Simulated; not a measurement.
Level of theory: DFT PBE, scalar-relativistic, plane waves, PAW. All cells share a 420 eV cutoff and Γ-centred k meshes spaced at most about 0.3 Å⁻¹ (about 0.25 or finer for metals, 2π included). No spin polarisation in the final relaxations.

Temperature and zero-point effects are left out. All come from trial cells, and lower structures may exist.

Question: Order these relaxed structures of Nb2Sn2S by energy, lowest first, with the energy over the lowest of them.
A.

```
Nb Sn S
1.0
     3.70254    0.00000    0.00000
     0.00000    3.70254    0.00000
     0.00000    0.00000    8.13561
Nb Sn S
2 2 1
Cartesian
  0.0000 1.8513 4.0678
  1.8513 0.0000 4.0678
  1.8513 1.8513 1.6169
  1.8513 1.8513 6.5187
  0.0000 0.0000 0.0000
```

B.

```
Nb Sn S
1.0
    -1.96686    1.96686    6.95923
     1.96686   -1.96686    6.95923
     1.96686    1.96686   -6.95923
Nb Sn S
2 2 1
Direct
  0.40672 0.40672 0.00000
  0.59328 0.59328 0.00000
  0.75000 0.25000 0.50000
  0.25000 0.75000 0.50000
  0.00000 0.00000 0.00000
```

C.

```
Nb Sn S
1.0
     3.50766    0.00000    0.00000
    -1.75383    3.03773    0.00000
     0.00000    0.00000    9.89010
Nb Sn S
2 2 1
Cartesian
  0.0000 2.0252 1.2697
  1.7538 1.0126 8.6204
  0.0000 2.0252 6.3328
  1.7538 1.0126 3.5573
  0.0000 0.0000 0.0000
```

D.

```
Nb Sn S
1.0
    -1.85597    1.85597    8.07441
     1.85597   -1.85597    8.07441
     1.85597    1.85597   -8.07441
Nb Sn S
2 2 1
Direct
  0.75000 0.25000 0.50000
  0.25000 0.75000 0.50000
  0.59707 0.59707 0.00000
  0.40293 0.40293 0.00000
  0.00000 0.00000 0.00000
```

Answer: C (0 meV/atom), B (635 meV/atom), A (696 meV/atom), D (717 meV/atom). Forms: C P-3m1; B I4/mmm; A P4/mmm; D I4/mmm. Counting Nb or Sn atoms around S (for each partner element, those within 1.25 times its shortest distance or 1.15 times the sum of covalent radii, where it is the nearest in units of that sum or under 1.3; the shortest distance is added where it exceeds 1.18 times the sum of covalent radii): C has S 6; B has S 8; A has S 8 from 3.1 Å; D has S 8 from 3.1 Å.

Cells relaxed within their symmetry can be saddle points. Some structure types and database cells were kept out of the candidates from the start, so a known form may be missing.

Run times: 4 of the runs behind this (PBE cell relaxation; inputs of 5 atoms) took 49 s to 9.6 min of wall time each, on one thread of Arm Neoverse V2. Launch command: `dft run input.yaml --threads 1 --pin off --max-ram 2560MiB --backend cpu --events-out ev --progress --plain --runs-dir out`. The hosts were shared, so the times are rough. The program was a development build.
